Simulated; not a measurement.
The elements of this relaxed trial crystal are hidden behind letters.

```
lattice vectors (Å)
   4.0644    0.0000    0.0000
  -2.0322    3.5199    0.0000
   0.0000    0.0000    5.7652
fractional positions
X 0.6667 0.3333 0.0000
X 0.3333 0.6667 0.5000
Z 0.6667 0.3333 0.5000
```

Theory: DFT PBE, scalar-relativistic, plane waves, PAW. Settings of the last relaxation (3-atom cell): 420 eV, 12×12×6 k points, Gaussian smearing of 0.10 eV, no spin polarisation.

| Quantity | Value |
| --- | --- |
| Space group | P-6m2 (No. 187) |
| Conventional cell | a = 4.064 Å, c = 5.765 Å |
| Volume per atom | 27.49 Å³ |
| Density | 5.92 g/cm³ |
| Formation energy | −1.80 eV/atom |
| Gap on the 12×12×6 mesh of the 3-atom cell | 0 eV (a metal) |

Energies are uncorrected and count from the elements' standard states at the same level.

Q: X is a lanthanide and Z is a p-block element of period 2. Which elements are they?

A: X = La, Z = O, so the formula is La2O. Density times volume gives a mean mass of 5.92 × 27.49/1.6605 = 98.0 u per atom, and this set has 97.9 u. La on its first site has 2 O at 2.88 Å, 6 La at 3.72 Å and 6 La at 4.06 Å; La on its second site has 3 O at 2.35 Å, 6 La at 3.72 Å and 6 La at 4.06 Å; O has 3 La at 2.35 Å and 2 La at 2.88 Å. Other sets within the hints have nearly the same mass, so mass alone doesn't settle it; this one was computed.

A structure relaxed within its symmetry needn't be a true minimum. Another cell of the same search, in P4/mmm, lies 49 meV/atom lower, so this cell isn't the stable form at this level.

Time and hardware: 3 of the runs behind this (PBE cell relaxation; inputs of 3 atoms) took 31 to 36 s of wall time each, on one thread of Intel Xeon 6975P-C (Granite Rapids). Launch command: `dft run input.yaml --threads 1 --pin off --max-ram 2560MiB --backend cpu --events-out ev --progress --plain --runs-dir out`. The hosts were shared, so the times are rough. The program was a development build.
